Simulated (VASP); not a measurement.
# CuO in VASP: further runs, part 2 of 2

VASP 6.6.1. Earlier steps stand in the parts before.

## (4) Single point, PBE+D3(BJ)

Input file INCAR:

```
PREC = Accurate
ENCUT = 520
EDIFF = 1E-6
ISMEAR = 0
SIGMA = 0.1
LREAL = False
LASPH = True
NELM = 80
ALGO = Normal
ISIF = 2
LWAVE = False
LCHARG = True
LDIPOL = True
IDIPOL = 3
DIPOL = 0.5 0.5 0.500
GGA = PE
IVDW = 12
LELF = True
LVHAR = True
LVACPOTAV = True
NBANDS = 25
```

Input file KPOINTS:

```
Automatic mesh
0
Gamma
  12 12 1
```

Input file POSCAR:

```
CuO
1.0
    3.8797521053      0.0000000000      0.0000000000
    0.0000000000      3.8797521053      0.0000000000
    0.0000000000      0.0000000000     30.0000000000
Cu O
2 2
Direct
    0.0000000000      0.0000000000      0.5000000000
    0.5000000000      0.5000000000      0.5000000000
    0.0000000000      0.5000000000      0.4998999228
    0.5000000000      0.0000000000      0.5001000772
```

Potentials or basis: VASP PAW PBE potentials, release 64 (Cu, O).

Command:

```sh
> cat potpaw_PBE.64/Cu/POTCAR potpaw_PBE.64/O/POTCAR > POTCAR
> mpirun -np 1 vasp_std > vasp.out
```

OUTCAR:

```text
PREC = Accurate
   ENCUT = 520
   EDIFF = 1E-6
   ISMEAR = 0
   LREAL = False
   LASPH = True
   NELM = 80
   ISIF = 2
   GGA = PE
   IVDW = 12
 IVDW          = 12

 ion  position               nearest neighbor table
   1  0.000  0.000  0.500-   3 1.94   4 1.94   3 1.94   4 1.94   2 2.74   2 2.74   2 2.74   2 2.74

   2  0.500  0.500  0.500-   3 1.94   4 1.94   4 1.94   3 1.94   1 2.74   1 2.74   1 2.74   1 2.74

   3  0.000  0.500  0.500-   1 1.94   2 1.94   1 1.94   2 1.94
   4  0.500  0.000  0.500-   1 1.94   2 1.94   2 1.94   1 1.94

  LATTYP: Found a simple tetragonal cell.
 ALAT       =     3.8797521053
 C/A-ratio  =     7.7324527923

  Lattice vectors:

 A1 = (   3.8797521053,   0.0000000000,   0.0000000000)
 A2 = (   0.0000000000,   3.8797521053,   0.0000000000)
 A3 = (   0.0000000000,   0.0000000000,  30.0000000000)

Analysis of symmetry for initial positions (statically):
=====================================================================
 Subroutine PRICEL returns:
 Original cell was already a primitive cell.

 Routine SETGRP: Setting up the symmetry group for a
 simple tetragonal supercell.

 Subroutine GETGRP returns: Found 16 space group operations
 (whereof  8 operations were pure point group operations)
 out of a pool of 16 trial point group operations.

The static configuration has the point symmetry D_2d.
 The point group associated with its full space group is D_4h.

Analysis of symmetry for dynamics (positions and initial velocities):
=====================================================================
 Subroutine PRICEL returns:
 Original cell was already a primitive cell.

 Routine SETGRP: Setting up the symmetry group for a
 simple tetragonal supercell.

 Subroutine GETGRP returns: Found 16 space group operations
 (whereof  8 operations were pure point group operations)
 out of a pool of 16 trial point group operations.

The dynamic configuration has the point symmetry D_2d.
 The point group associated with its full space group is D_4h.

 Subroutine INISYM returns: Found 16 space group operations
 (whereof  8 operations are pure point group operations),
 and found     1 'primitive' translations

[... 124 lines left out ...]
   LHFCALC =     F    Hartree Fock is set to
   AEXX    =    0.0000 exact exchange contribution
   IVDW    =    12    specifies the selected vdW correction
   LEPSILON=     F    determine dielectric tensor
   LRPA    =     F    only Hartree local field effects (RPA)
 non-spin polarized calculation
 Gauss-broadening in eV      SIGMA  =   0.10
  energy-cutoff  :      520.00
  volume of cell :      451.57
 maximum number of plane-waves:     12228
 NGX is ok and might be reduce to    30
   NGX = 15   NGY = 15   NGZ =111

 number of electron      34.0000006 magnetization

 dipolmoment           0.000000      0.000000     -0.000000 electrons x Angstroem

 Free energy of the ion-electron system (eV)
  ---------------------------------------------------
  ext. energy  EPLUGINS =         0.00000000
  ---------------------------------------------------
  free energy    TOTEN  =       -19.04311371 eV

  energy without entropy =      -19.03363757  energy(sigma->0) =      -19.03837564

 E-fermi :  -4.3678     XC(G=0):  -1.5000

 val. band max:       -4.3679720377   @ k =   0.5000   0.5000   0.0000
 cond. band min:      -4.2729474026   @ k =   0.3333   0.1667   0.0000
 fundamental gap:      0.0950246351
 Fermi energy:        -4.3677605730

 k-point     1 :       0.0000    0.0000    0.0000
  band No.  band energies     occupation
      1     -23.2536      2.00000
      2     -22.0594      2.00000
      3      -9.5597      2.00000
      4      -9.5597      2.00000
      5      -7.9464      2.00000
      6      -7.6363      2.00000
[... 661 lines left out ...]
     24       3.8620      0.00000
     25       4.1085      0.00000

 [... further k-points ...]

------------------------ aborting loop because EDIFF is reached ----------------------------------------

 Edisp (eV)   -0.42793

 E8    (eV) :    -0.1739

  FORCE on cell =-STRESS in cart. coord.  units (eV):
  Direction    XX          YY          ZZ          XY          YZ          ZX
  --------------------------------------------------------------------------------------
  -------------------------------------------------------------------------------------
  Total       0.24447     0.24447    -0.06912     0.00000     0.00000    -0.00000
  in kB       0.86737     0.86737    -0.24524     0.00000     0.00000    -0.00000
  external pressure =        0.50 kB  Pullay stress =        0.00 kB

 VOLUME and BASIS-vectors are now :
 -----------------------------------------------------------------------------
  energy-cutoff  :      520.00
  volume of cell :      451.57
      direct lattice vectors                 reciprocal lattice vectors
     3.879752105  0.000000000  0.000000000     0.257748426  0.000000000  0.000000000
     0.000000000  3.879752105  0.000000000     0.000000000  0.257748426  0.000000000
     0.000000000  0.000000000 30.000000000     0.000000000  0.000000000  0.033333333

 POSITION                                       TOTAL-FORCE (eV/Angst)
 -----------------------------------------------------------------------------------
      0.00000      0.00000     15.00000        -0.000000      0.000000      0.000000
      1.93988      1.93988     15.00000        -0.000000      0.000000      0.000000
      0.00000      1.93988     14.99700        -0.000000      0.000000      0.000307
      1.93988      0.00000     15.00300         0.000000      0.000000     -0.000307
 -----------------------------------------------------------------------------------
    total drift:                                0.000000      0.000000      0.000000

  FREE ENERGIE OF THE ION-ELECTRON SYSTEM (eV)
  ---------------------------------------------------
  free  energy   TOTEN  =       -19.4710428848 eV

  energy  without entropy=      -19.4615667404  energy(sigma->0) =      -19.46630481

 vacuum level on the upper side and lower side of the slab         0.927         0.927
```

It took 4.9 min on 1 thread of AMD EPYC 9R45 (Zen 5), shared host; peak memory 0.62 GiB.

What came out:

* Free energy: -19.4710 eV
* Band gap on the k mesh: none (metal or under the smearing width)
* Dispersion energy per atom: -0.107 eV
* Work function of the upper face: 5.29 eV
* Work function of the lower face: 5.29 eV

Caveat: the run has no spin polarisation; semilocal functionals often make such compounds metallic where correlation or magnetic order opens a gap, which also shifts bond lengths. With open d or f shells a metallic result of PBE can be an artefact of self-interaction; +U or a hybrid may open a gap.

## (5) Overview

| task | cell | gap on the mesh (eV) |
| --- | --- | --- |
| relaxation of the atoms | atoms relaxed from: biaxial strain +0.070, atoms relaxed | none |
| single point | P4/nmm, 112.82 Å³/atom | none |
| single point | P4/nmm, 112.89 Å³/atom | none |

Alike in all rows: level PBE+D3(BJ); potentials or basis VASP PAW PBE potentials, release 64 (Cu, O); no spin polarisation; k mesh 12 × 12 × 1; cutoff (eV) 520; smearing gaussian 0.1 eV.

Caveats: the run has no spin polarisation; semilocal functionals often make such compounds metallic where correlation or magnetic order opens a gap, which also shifts bond lengths; the relaxation stopped at its first step, so nothing moved (some runs).

Total energies depend on the potentials used, so only differences within one code and one set of settings carry meaning.
